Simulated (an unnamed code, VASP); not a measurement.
## WSe: VASP beside the unnamed code

File INCAR:

```
PREC = Accurate ; ENCUT = 600
EDIFF = 1E-7 ; ISMEAR = 0
SIGMA = 0.1 ; LREAL = F
LASPH = T ; NELM = 150
ALGO = Normal ; ISIF = 3
LWAVE = F ; LCHARG = F
ISPIN = 2 ; MAGMOM = 0.18 0
LORBIT = 11 ; LMAXMIX = 4
GGA = PE ; IBRION = 2
NSW = 100 ; EDIFFG = -0.05
```

File KPOINTS:

```
regular mesh
0
Gamma
  6 6 6
```

File POSCAR:

```
WSe
1.0
    0.0000000000      2.6782044124      2.6782044124
    2.6782044124      0.0000000000      2.6782044124
    2.6782044124      2.6782044124      0.0000000000
W Se
1 1
Direct
    0.0000000000      0.0000000000      0.0000000000
    0.2500000000      0.2500000000      0.2500000000
```

Input for the unnamed code:

```yaml
crystal:
  lattice:
    - [0.0, 2.6782044124, 2.6782044124]
    - [2.6782044124, 0.0, 2.6782044124]
    - [2.6782044124, 2.6782044124, 0.0]
  atoms:
    - { symbol: W, position: [0.0, 0.0, 0.0], spin: 0.18 }
    - { symbol: Se, position: [0.25, 0.25, 0.25] }
basis:
  ecutwfc: 420
kpoints:
  mp_grid: { grid: [6, 6, 6] }
hamiltonian:
  xc: pbe
scf:
  occupations: { method: gaussian, width: 0.1 }
output:
  forces: true
  stress: true
  eigenvalues: true
  populations: true
magnetization:
  spin_polarized: true
relax:
  adjacent_minimum: "off"
  f_tol: 0.05
  max_steps: 80
  cell: { stress_tol: 0.5 }
```

The cell was built by a generator and needn't be a form met in nature.

Alike in both runs: task relaxation of cell and atoms; functional PBE; k mesh 6 × 6 × 6; occupations gaussian, width 0.1 eV; collinear spin.

```csv
,VASP,unnamed code
version,VASP 6.6.1,unnamed code
potentials or method,"VASP PAW PBE potentials, release 64 (W_sv, Se)","scalar-relativistic, plane waves, PAW"
plane-wave cutoff (eV),600,420
valence electrons in the cell,20,30
```

```csv
,VASP,unnamed code,unnamed code less VASP
"gap on the k mesh at the Fermi level, each at its own relaxed structure (eV)",none,none,-
net moment per atom (μB),0.00,0.68,+0.683
size of the moment on the site where the two differ most (μB),0.00,0.84,+0.837
relaxed volume (Å³/atom),22.59,22.95,+0.357
relaxed cell length with the largest relative difference (Å),3.998,4.019,+0.0210
energy change over the relaxation (meV/atom),-268,-269,-1.4
```

The net moments differ so much that the two runs ended in different magnetic states, which moves the other rows too. Site moments also hang on the region over which each program counts them. A gap of «none» marks a metal or a gap that the smearing closes. The two sets of potentials don't hold the same shells in valence.

Caveats: the volume moved by over 15 % (VASP). Spin-orbit coupling is left out, which matters for the levels of W.

Time and hardware:

|  | VASP | unnamed code |
| --- | --- | --- |
| wall time | not given | 44 s |
| run on | 1 core | 1 thread |
| processor | Intel Xeon 6975P-C (Granite Rapids) | Arm Neoverse V1 |
| launch command | `mpirun -np 1 vasp_std > vasp.out` | `dft run input.yaml --threads 1 --pin off --max-ram 2560MiB --backend cpu --events-out ev --progress --plain --runs-dir out` |

Each time is that of a single run on a shared host, so it is rough. The unnamed code's time covers its whole relaxation, of 5 steps. The unnamed code was a development build. These times show the scale of the cost.
